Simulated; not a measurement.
**Sc in Au(111), 2x2: scattering by a point defect**

How strong a scatterer is Sc in Au(111), 2x2, and does relaxation matter?

Method: plane-wave DFT, PBE, PAW files; ballistic transport by layer matching (Landauer), zero bias; PAW set soft_1, in the first sound run; inputs show where later runs differ.

### Step 1. The structure

The cell holds 44 atoms: 43 Au and 1 Sc. Cell: a = 5.768 Å, b = 5.768 Å, c = 25.954 Å, α = 86.8°, β = 93.2°, γ = 120.0°. It derives from Au. Regions: lead, 24 atoms (24 Au); scattering region, 20 atoms (19 Au and 1 Sc). The structure is stacked along c, and the current runs across the ab planes.

### Step 2. Transmission at ideal sites

The defect sits in one plane of the supercell, all atoms on ideal sites; the layers about the cell's end are the lead. The mesh across the current, 12×12, is finer than the density's, because channels open and close sharply across the zone. Energies from -0.1 to 0.1 eV in steps of 0.05 eV are too few for the program's thermal sum, so it prints no conductance; for a metal the transmission near the Fermi level serves, at a fraction of the cost.

The input, input.yaml:

```yaml
crystal:
  lattice:
    - [5.7675164607, 0.0, 0.0]
    - [-2.8837582304, 4.9948157718, 0.0]
    - [-1.4418791152, 0.8324692953, 25.9003660885]
  atoms:
    - { symbol: Au, position: [0.0075757576, 0.9924242424, 0.0454545455] }
    - { symbol: Au, position: [0.0075757576, 0.4924242424, 0.0454545455] }
    - { symbol: Au, position: [0.5075757576, 0.9924242424, 0.0454545455] }
    - { symbol: Au, position: [0.5075757576, 0.4924242424, 0.0454545455] }
    - { symbol: Au, position: [0.1893939394, 0.3106060606, 0.1363636364] }
    - { symbol: Au, position: [0.1893939394, 0.8106060606, 0.1363636364] }
    - { symbol: Au, position: [0.6893939394, 0.3106060606, 0.1363636364] }
    - { symbol: Au, position: [0.6893939394, 0.8106060606, 0.1363636364] }
    - { symbol: Au, position: [0.3712121212, 0.1287878788, 0.2272727273] }
    - { symbol: Au, position: [0.3712121212, 0.6287878788, 0.2272727273] }
    - { symbol: Au, position: [0.8712121212, 0.1287878788, 0.2272727273] }
    - { symbol: Au, position: [0.8712121212, 0.6287878788, 0.2272727273] }
    - { symbol: Au, position: [0.053030303, 0.946969697, 0.3181818182] }
    - { symbol: Au, position: [0.053030303, 0.446969697, 0.3181818182] }
    - { symbol: Au, position: [0.553030303, 0.946969697, 0.3181818182] }
    - { symbol: Au, position: [0.553030303, 0.446969697, 0.3181818182] }
    - { symbol: Au, position: [0.2348484848, 0.2651515152, 0.4090909091] }
    - { symbol: Au, position: [0.2348484848, 0.7651515152, 0.4090909091] }
    - { symbol: Au, position: [0.7348484848, 0.2651515152, 0.4090909091] }
    - { symbol: Au, position: [0.7348484848, 0.7651515152, 0.4090909091] }
    - { symbol: Sc, position: [0.4166666667, 0.0833333333, 0.5] }
    - { symbol: Au, position: [0.4166666667, 0.5833333333, 0.5] }
    - { symbol: Au, position: [0.9166666667, 0.0833333333, 0.5] }
    - { symbol: Au, position: [0.9166666667, 0.5833333333, 0.5] }
    - { symbol: Au, position: [0.0984848485, 0.9015151515, 0.5909090909] }
    - { symbol: Au, position: [0.0984848485, 0.4015151515, 0.5909090909] }
    - { symbol: Au, position: [0.5984848485, 0.9015151515, 0.5909090909] }
    - { symbol: Au, position: [0.5984848485, 0.4015151515, 0.5909090909] }
    - { symbol: Au, position: [0.2803030303, 0.2196969697, 0.6818181818] }
    - { symbol: Au, position: [0.2803030303, 0.7196969697, 0.6818181818] }
    - { symbol: Au, position: [0.7803030303, 0.2196969697, 0.6818181818] }
    - { symbol: Au, position: [0.7803030303, 0.7196969697, 0.6818181818] }
    - { symbol: Au, position: [0.4621212121, 0.0378787879, 0.7727272727] }
    - { symbol: Au, position: [0.4621212121, 0.5378787879, 0.7727272727] }
    - { symbol: Au, position: [0.9621212121, 0.0378787879, 0.7727272727] }
    - { symbol: Au, position: [0.9621212121, 0.5378787879, 0.7727272727] }
    - { symbol: Au, position: [0.1439393939, 0.8560606061, 0.8636363636] }
    - { symbol: Au, position: [0.1439393939, 0.3560606061, 0.8636363636] }
    - { symbol: Au, position: [0.6439393939, 0.8560606061, 0.8636363636] }
    - { symbol: Au, position: [0.6439393939, 0.3560606061, 0.8636363636] }
    - { symbol: Au, position: [0.3257575758, 0.1742424242, 0.9545454545] }
    - { symbol: Au, position: [0.3257575758, 0.6742424242, 0.9545454545] }
    - { symbol: Au, position: [0.8257575758, 0.1742424242, 0.9545454545] }
    - { symbol: Au, position: [0.8257575758, 0.6742424242, 0.9545454545] }
kpoints:
  mp_grid: { grid: [5, 5, 1] }
hamiltonian:
  xc: pbe
  pseudopotentials: { kind: paw, paw: { folder: soft_1 } }
scf:
  occupations: { method: fermi_dirac, width: 0.1 }
output:
  transmission: { leads: [[0, 4]], kmesh: [12, 12], e_range: [-0.1, 0.1], de: 0.05 }
  write_potential: true
  write_density: true
  volumetric_format: npy
  elf: true
```

Command:

```bash
dft run input.yaml --threads 4 --pin off --max-ram 15360MiB --backend cpu --events-out ev --progress --plain --runs-dir out
```

Numbers of over 12 decimals in the logs are rounded to 6 here.

The log of the run:

```text
Engine: dft, aarch64-unknown-linux-gnu
Pseudopotentials: kind: paw
Pseudopotential: Au, paw, valence charge 19, recommended cutoff 420 eV (normal), soft_1/Au.paw
Pseudopotential: Sc, paw, valence charge 11, recommended cutoff 420 eV (normal), soft_1/Sc.paw
Functional definition: PBE
  parameter kappa = 0.804
  parameter beta = 0.066725
  exchange = pbe_x(kappa = kappa, mu = beta*pi^2/3)
  correlation = pbe_c(beta = beta)
Crystal: 44 atoms, lattice volume = 746.130 Å³
Basis set: ecut = 420 eV, 14649 PW (Γ)
Bands: 497, of which v1, the nominal top of the filled ones, is band 414 counted from 1 (413 counted from 0)
Symmetry: 4 space group operations
Space group: C2/m (ITA 12), of the structure as read, at distance tolerance 9.1e-5 Å
k-points: 9 of 25
Non-local potential: Au, projectors of the file, l = 0: 3, l = 1: 2, l = 2: 2, l = 3: 1
Non-local potential: Sc, projectors of the file, l = 0: 3, l = 1: 2, l = 2: 3, l = 3: 1
PAW form: soft (Blöchl's): semilocal exchange-correlation on the pseudo side does not see the compensation charge
PAW one-centre angular grid: Au, 590 points (default); XC on 64 Gauss nodes
PAW one-centre angular grid: Sc, 590 points (default); XC on 64 Gauss nodes
Initial density: superposition of atomic densities (chi_scale 0.1, normalization cell, long waves of neutral atoms (reshape's long-wave potential 3.13 eV rms, cloud 3.06 Å wide))
Initial wavefunctions: pseudopotential atomic-orbital guess
Functional: x = pbe(κ = 0.804, μ = 0.219515), c = pbe(β = 0.066725)
SCF iter   1: F=—  HF=-567681.308135 eV  |F-HF|=—  |Δ(HF+E_count)|=         —  Δρ=1.75e-1  dr2=9.77e2  ethr=3.10e-3  ⟨swp⟩=4.0  Hψ=13256  notcnv=0  defer=95
preconditioner: auto → Kerker (q_TF=auto, 2.776 Å⁻¹)  [metal: Δε(μ)=0.117 eV  Ē_g=9.662 eV  σ=0.100 eV  W_gap=0.27  n_scr=292 (ndim 8)  ℏωp=29.7 eV  f_vac=0.000  D(μ)=12.15/eV (n_scr^D=70)]
SCF iter   2: F=—  HF=-567643.441597 eV  |F-HF|=—  |Δ(HF+E_count)|=    3.79e1  Δρ=4.67e-2  dr2=2.07e1  ethr=3.10e-3  ⟨swp⟩=3.1  Hψ=7711  notcnv=0  defer=513
SCF iter   3: F=—  HF=-567640.181512 eV  |F-HF|=—  |Δ(HF+E_count)|=    3.26e0  Δρ=2.60e-2  dr2=8.03e0  ethr=2.50e-3  ⟨swp⟩=2.2  Hψ=7565  notcnv=0  defer=515
SCF iter   4: F=—  HF=-567638.679970 eV  |F-HF|=—  |Δ(HF+E_count)|=    1.50e0  Δρ=5.10e-3  dr2=1.82e0  ethr=9.70e-4  ⟨swp⟩=3.8  Hψ=6522  notcnv=0  defer=515
SCF iter   5: F=—  HF=-567638.641396 eV  |F-HF|=—  |Δ(HF+E_count)|=   3.86e-2  Δρ=2.82e-3  dr2=5.37e-1  ethr=2.20e-4  ⟨swp⟩=2.2  Hψ=5301  notcnv=0  defer=508
SCF iter   6: F=—  HF=-567638.622093 eV  |F-HF|=—  |Δ(HF+E_count)|=   1.93e-2  Δρ=1.06e-3  dr2=6.59e-2  ethr=6.49e-5  ⟨swp⟩=1.3  Hψ=3999  notcnv=0  defer=508
SCF iter   7: F=—  HF=-567638.619240 eV  |F-HF|=—  |Δ(HF+E_count)|=   2.85e-3  Δρ=3.57e-4  dr2=6.70e-3  ethr=7.95e-6  ⟨swp⟩=1.1  Hψ=3966  notcnv=0  defer=508
SCF iter   8: F=—  HF=-567638.618955 eV  |F-HF|=—  |Δ(HF+E_count)|=   2.85e-4  Δρ=8.03e-5  dr2=2.10e-4  ethr=8.10e-7  ⟨swp⟩=2.1  Hψ=5895  notcnv=0  defer=508
SCF iter   9: F=—  HF=-567638.618858 eV  |F-HF|=—  |Δ(HF+E_count)|=   9.68e-5  Δρ=2.00e-5  dr2=2.93e-5  ethr=2.54e-8  ⟨swp⟩=2.0  Hψ=6139  notcnv=0  defer=508
SCF iter  10: F=—  HF=-567638.619781 eV  |F-HF|=—  |Δ(HF+E_count)|=   9.23e-4  Δρ=4.95e-6  dr2=1.89e-6  ethr=3.54e-9  ⟨swp⟩=1.0  Hψ=4473  notcnv=0  defer=512
SCF iter  11: F=—  HF=-567638.619781 eV  |F-HF|=—  |Δ(HF+E_count)|=   2.21e-8  Δρ=1.94e-6  dr2=7.22e-7  ethr=2.29e-10  ⟨swp⟩=1.0  Hψ=3961  notcnv=0  defer=512
SCF iter  12: F=—  HF=-567638.619781 eV  |F-HF|=—  |Δ(HF+E_count)|=   1.50e-8  Δρ=7.10e-7  dr2=1.00e-7  ethr=8.73e-11  ⟨swp⟩=1.0  Hψ=3961  notcnv=0  defer=512
SCF iter  13: F=-567638.619781 eV  HF=-567638.619781 eV  |F-HF|=8.27e-9  |Δ(HF+E_count)|=   2.10e-9  Δρ=3.13e-7  dr2=8.43e-9  ethr=1.21e-11  ⟨swp⟩=10.1  Hψ=17529  notcnv=0
SCF 1 converged in 13 iterations: F = -567638.619781 eV  dr2 = 8.43e-9
  greatest PAW one-centre occupation: 1.000 electrons in one spin orbital (limit 2), on the Au atom at site 22 (counted from 0), in its partial waves of l = 0
transmission: 163 of 1591 steps passed
transmission: 319 of 1591 steps passed
[...]
transmission: 1591 of 1591 steps passed
SCF converged after 13 iterations
Free energy (F): -567638.619781 eV
Harris-Foulkes:  -567638.619781 eV  (|F-HF|=8.27e-9)
Internal energy: -567638.080733 eV  (E = F + TS)
E sigma→0 (E₀):  -567638.350257 eV
Entropy (-TS):   -0.539048 eV (-12.251 meV/atom)
Fermi energy:    20.618850 eV
--- Per-component energies (eV) ---
  E_band       = -9029.704040
  E_kinetic    = 25081.361607
  E_local      = -74618.499103  (includes V_loc(G=0)·N_el)
  E_nonlocal   = 4351.736320
  E_hartree    = 32363.306826
  E_xc         = -9359.487677
  E_vxc        = -11370.798518  (∫ρ·V_xc dr)
  E_paw        = -419446.060105  (= ΣΔE_a)
  E_vpaw       = -17200.198285  (= ΣTr[D̂ρ^β])
  E_aug_tail   = 0.073371  (compensation charges beyond the density's cutoff)
  E_ewald      = -126010.511971
  E_smearing   = -0.539048  (= −TS)
  E_closure    = 0.000000  (closes the sum)
  Σ components = -567638.619781   (vs F -567638.619781, Δ=0.00e0)
--- Band table (eV; the first three rows and the last of 9) ---
  k-point 0: bands = [... 410 lower, 20.6478, 20.9256, 20.9725, 21.0327, 21.2387, 21.3515, 21.3746, 21.4685, ... 79 higher]
  k-point 1: bands = [... 410 lower, 20.2899, 20.3953, 20.4814, 20.5370, 20.6136, 20.6806, 20.7065, 20.7699, ... 79 higher]
  k-point 2: bands = [... 410 lower, 20.3684, 20.3831, 20.4536, 20.4994, 20.6237, 20.6750, 20.8514, 21.0009, ... 79 higher]
  k-point 8: bands = [... 410 lower, 20.3558, 20.3800, 20.4129, 20.4268, 20.6050, 20.6408, 20.7855, 20.7879, ... 79 higher]
--- Transmission ---
  basis      : 253 plane waves across, 37 finite elements along
  points     : 43, standing for a mesh of 12 x 12
  energies   : 5 from -0.100000 to 0.100000 eV about the Fermi level, 0.050000 eV apart; the leads are filled to 0.000000 eV, and channels, transmission and decay are at 0.000000 eV
  crystal 0  : Au4, at the sites [0, 4], period 2.3546 Å, over 23.55 Å; its Hamiltonian steps by up to 4.8 meV
    offset         : up to 0.0000 Å between an atom of the period and one for which it stands
    channels       : 3.187500e0 a spin
    conductance    : none, the energies end too early or step too widely for 300 K: set another output.transmission.e_range or a lower de, or, where they end at an eighth of basis.ecutwfc, a higher one
  junction   : crystal 0 to crystal 0, 0.70 to 24.24 Å
    transmission   : 2.222450e0 a spin
    conductance    : none, the energies end too early or step too widely for 300 K: set another output.transmission.e_range or a lower de, or, where they end at an eighth of basis.ecutwfc, a higher one
```

Wall time 7.3 min (4 threads of Arm Neoverse V2, shared host); peak memory 6.5 GiB; 27 min of CPU time.

In the SCF lines HF is the Harris–Foulkes energy and dr2 the Hartree energy of the density residual, in eV; the loop may stop once dr2 is under the threshold and the program's other checks hold. Hψ counts applications of the Hamiltonian.

Numbers from this step:

```
free energy                                    : -567638.6198 eV
energy at zero smearing                        : -567638.3503 eV
Fermi energy                                   : 20.62 eV
cell area                                      : 28.81 Å²
transmission per spin nearest the Fermi level  : 2.222
open channels per spin nearest the Fermi level : 3.188
step of the lead's potential                   : 4.8 meV
```

Per spin. Transmission, zone mean against energy, zero at the Fermi level:

```csv
energy (eV),"transmission, zone mean"
-0.1000,2.38
-0.0500,2.32
0.0000,2.22
0.0500,2.12
0.1000,2.04
```

Per spin. Open channels, zone mean, lead against energy, zero at the Fermi level:

| energy (eV) | open channels, zone mean, lead |
| --- | --- |
| -0.1000 | 3.19 |
| -0.0500 | 3.19 |
| 0.0000 | 3.19 |
| 0.0500 | 3.19 |
| 0.1000 | 3.15 |

Transmission over k1 and k2. At 0.0000 eV from the Fermi level.

Values, 12 rows by 12 columns:
```
1.66 2.59 1.82 2.24 2.24 1.82 2.59 1.65 2.14 2.11 2.11 2.14
2.16 1.82 2.73 2.17 2.38 2.17 2.73 1.82 2.16 2.12 2.10 2.11
2.15 2.24 2.17 2.93 2.48 2.48 2.94 2.17 2.24 2.15 2.12 2.11
2.16 2.24 2.38 2.48 2.82 2.18 2.82 2.48 2.38 2.24 2.16 2.14
1.65 1.82 2.17 2.48 2.18 2.04 2.04 2.17 2.48 2.17 1.82 1.65
2.54 2.59 2.73 2.94 2.82 2.04 0.80 2.04 2.82 2.94 2.73 2.59
1.65 1.65 1.82 2.17 2.48 2.17 2.04 2.04 2.18 2.48 2.17 1.82
2.16 2.14 2.16 2.24 2.38 2.48 2.82 2.18 2.82 2.48 2.38 2.24
2.15 2.11 2.12 2.15 2.24 2.17 2.94 2.48 2.48 2.93 2.17 2.24
2.16 2.11 2.10 2.12 2.16 1.82 2.73 2.17 2.38 2.17 2.73 1.82
1.66 2.14 2.11 2.11 2.14 1.65 2.59 1.82 2.24 2.24 1.82 2.59
2.54 1.66 2.16 2.15 2.16 1.65 2.54 1.65 2.16 2.15 2.16 1.66
```
Columns: k1 (b1) from -0.5 to 0.417; rows upwards: k2 (b2) from -0.5 to 0.417.

Open channels over k1 and k2. At 0.0000 eV from the Fermi level.

Ten even steps from '_' (3.00) to '@' (4.00):
```
__@@________@@__________
____@@______@@__________
______@@____@@__________
________@@__@@__________
________________________
@@@@@@@@@@______@@@@@@@@
________________________
____________@@__@@______
____________@@____@@____
____________@@______@@__
____________@@________@@
@@__________@@__________
```
Columns: k1 (b1) from -0.5 to 0.417; rows upwards: k2 (b2) from -0.5 to 0.417.

Valence density in the ca plane at fractional y = 0.083, with atoms of Sc and Au within 0.2 Å of it. It is the smooth field of the valence electrons, not physical close to the nuclei.

Values in units of 1e0 e/Å³, 8 rows by 16 columns, each cell a mean:
```
 0.2  2.4  5.6  0.4  0.3  0.2  0.2  0.2  3.2 10.0  0.7  0.2  0.1  0.2  0.3  1.7
 0.2  3.0  6.3  0.4  0.4  0.2  0.3  0.3  1.3  3.3  0.4  0.5  0.3  1.0  1.3  0.4
 0.3  0.5  0.8  0.4  2.4  0.6  0.7  0.7  0.2  0.3  0.3  1.0  0.4  1.5  1.7  0.3
 0.3  0.3  0.6  0.4  2.0  0.4  0.5  0.4  0.5  1.6  0.2  0.4  0.2  0.3  0.4  1.6
 0.2  2.4  5.6  0.4  0.3  0.2  0.2  0.2  1.8  6.1  0.3  0.2  0.1  0.2  0.3  1.7
 0.2  3.0  6.3  0.4  0.4  0.2  0.3  0.3  0.6  1.8  0.2  0.5  0.3  1.0  1.3  0.3
 0.3  0.5  0.8  0.4  2.4  0.6  0.7  0.7  0.2  0.3  0.3  1.0  0.4  1.5  1.7  0.3
 0.3  0.3  0.5  0.4  2.0  0.4  0.5  0.4  0.9  2.9  0.4  0.4  0.2  0.3  0.4  1.6
```
Columns run along c (16.0 Å, from fractional 0.15 to 0.76 of the cell), rows up along a (5.8 Å). Atoms in or near the plane, at fractional coordinates: Sc at (0.50, 0.42), Au at (0.50, 0.92).

Electrostatic potential energy in the ca plane at fractional y = 0.083, with atoms of Sc and Au within 0.2 Å of it. With pseudopotentials it is smooth inside the atoms' cores, unlike the true potential.

Ten even steps from '0' (-27 eV) to '9' (23 eV), each cell a mean:
```
99985113799989999999998300027999999999999961
99961001599999999999998300027999999999889974
99961001599999999999998520258998899987568998
99984114799777899987899866789986689974236999
99998668997434799866799998999975579974236999
89999999997323699866799988889987789986568996
89999889997435799887899754478998899998889972
99997445899778999999998510048999999999999961
99973001699999999999998400037999999999999972
99961000599999999999998510158999999998778986
99972002699988999988998754579988789985347999
99986346898656899877899988899976679973236999
99999889997323699865799998999976689974347998
89999999997323799876899876689988899998779984
99998768998656899988999620158999999999999961
```
Columns run along c (16.0 Å, from fractional 0.15 to 0.76 of the cell; values clipped at the 3rd and 97th percentile), rows up along a (5.8 Å). Atoms in or near the plane, at fractional coordinates: Sc at (0.50, 0.42), Au at (0.50, 0.92).

ELF in the ca plane at fractional y = 0.083, with atoms of Sc and Au within 0.2 Å of it. It is the smooth field of the valence electrons, not physical close to the nuclei.

Ten even steps from '0' (0.11) to '9' (0.73), each cell a mean:
```
11124665311221100111112579853111100001111136
11136886411111000011112579852111110011221125
11136886411111100111112466642112211123442112
11125665211233211222211244421123321135553211
11112332113455311234322222222234431135553111
21001111113565311234322000001333321124442123
21011222113454311223231046510222211012221135
11113554212232100112220486760122110001111136
11135776311111000011210660570121100001111135
11136896421111000011210586850122110012322123
11135775311222100122220046400233321124543111
11124553212344211233332000002234431135654211
21111221113555311244322222222234421134553112
21001111113555311233221234421122221113332124
21112332112443211122112456642111110001111136
```
Columns run along c (16.0 Å, from fractional 0.15 to 0.76 of the cell), rows up along a (5.8 Å). Atoms in or near the plane, at fractional coordinates: Sc at (0.50, 0.42), Au at (0.50, 0.92).

Over the solved energies the transmission per spin lies between 2.04 and 2.38, out of 3.18 channels of the lead on average (up to 3.19).

### Step 3. Resistance at ideal sites

This step: plane-wave DFT, PBE, PAW files; ballistic transport by layer matching (Landauer), zero bias; area resistance of the defect plane and resistivity an atomic per cent; PAW set soft_1.

This step gave:

* area resistance: 0.5083 fΩ m²
* T over the leads' mean channel count: 0.6965
* resistivity per at.% scaled from this dense plane, with the factor 3/4 for isotropic scattering: 6.476 µΩ cm

Averaged over the energies near the Fermi level, 69.7 % of the channels pass, which makes 0.508 fΩ m².

By hand, with T and the leads' channels N averaged over the energies near the Fermi level: RA = A (h/2e²)(1/T − 1/N) = 28.81×10⁻²⁰ m² × 12 906 Ω × (1/2.220 − 1/3.188) = 0.508 fΩ m². Per atomic per cent: RA × A / V_atom × 0.01 × 3/4 = 6.48 µΩ cm, with the host's V_atom = 16.96 Å³.

(Part 1 of 3 ends here.)

[Logs are printed without paths, hosts, clocks, repeated set-up lines and the standing remarks that a program may print on its own settings, such as how far it seeks lower states.]

[Hosts, paths, dates, database ids (printed as entryN), source tags and the programs' standing remarks are cut or masked in the printed files.]
